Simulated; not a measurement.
## Calculated field gradients at the nuclei for BaTiO₃

The cell is a COD entry, ions relaxed with PBE at fixed cell.

```yaml
crystal:
  lattice:
    - [3.99980, 0.00000, 0.00000]
    - [0.00000, 3.99980, 0.00000]
    - [0.00000, 0.00000, 4.01800]
  atoms:
    - { symbol: Ba, position: [0.00000, 0.00000, 0.99703] }
    - { symbol: Ti, position: [0.50000, 0.50000, 0.48265] }
    - { symbol: O, position: [0.50000, 0.50000, 0.02227] }
    - { symbol: O, position: [0.50000, 0.00000, 0.51302] }
    - { symbol: O, position: [0.00000, 0.50000, 0.51302] }
```

Atom numbers follow the list; atoms alike are taken as one site, whose name carries the number of the first.

All values are calculated (DFT, LDA, plane waves and PAW, scalar-relativistic, 420 eV cutoff, Γ-centred 8×8×8 k-points, Fermi–Dirac smearing 0.02 eV), not measured.

C_Q = eQV_zz/h, which is 24.18 MHz for Q = 1 b and V_zz = 10²¹ V/m²; η = (V_xx − V_yy)/V_zz.

¹³⁷Ba: I = 3/2, Q = 236.0 mb; ⁴⁷Ti: I = 5/2, Q = 302.0 mb; ¹⁷O: I = 5/2, Q = -25.58 mb. Nuclear quadrupole moments: year-2017 set (Pyykkö).

(1) Which values are expected at the nuclei?

Results:

(1) 

| site | atoms (order as listed) | first shell | V_xx, V_yy, V_zz (10²¹ V/m²) | η | C_Q (MHz) |
| --- | --- | --- | --- | --- | --- |
| Ba | 1 | 12 O at 2.79–2.88 Å | 0.35, 0.35, -0.70 | 0.00 | -4.01 |
| Ti | 2 | 6 O at 1.85–2.17 Å | 0.085, 0.085, -0.17 | 0.00 | -1.24 |
| O3 | 3 | 2 Ti at 1.85–2.17 Å, angle 180°; also 4 Ba at 2.83 Å | -0.64, -0.64, 1.29 | 0.00 | -0.797 |
| O4 | 4, 5 | 2 Ti at 2.00 Å, angle 173°; also 4 Ba at 2.79–2.88 Å | -1.19, -1.33, 2.52 | 0.06 | -1.56 |

An axis of threefold or higher order runs through Ba, Ti and O3, so V_zz lies along it and η is zero. At O4 V_zz points along the line of its two bonds (within 1°).

At this cell the LDA pressure is -8 GPa, so with LDA the cell would shrink if it were relaxed. Without spin–orbit coupling (the program notes it for Ba) the gradients can shift by some per cent, and by up to a factor of two, as the program warns.

The run took 16 s of wall time (14 s of CPU time) and 0.54 GiB at its peak, on 1 thread of Intel Xeon Platinum 8488C (Sapphire Rapids) (x86_64; 16 cores open to the job, memory cap 3.0 GiB, no GPU), a shared host with a load of 0.3 a core.
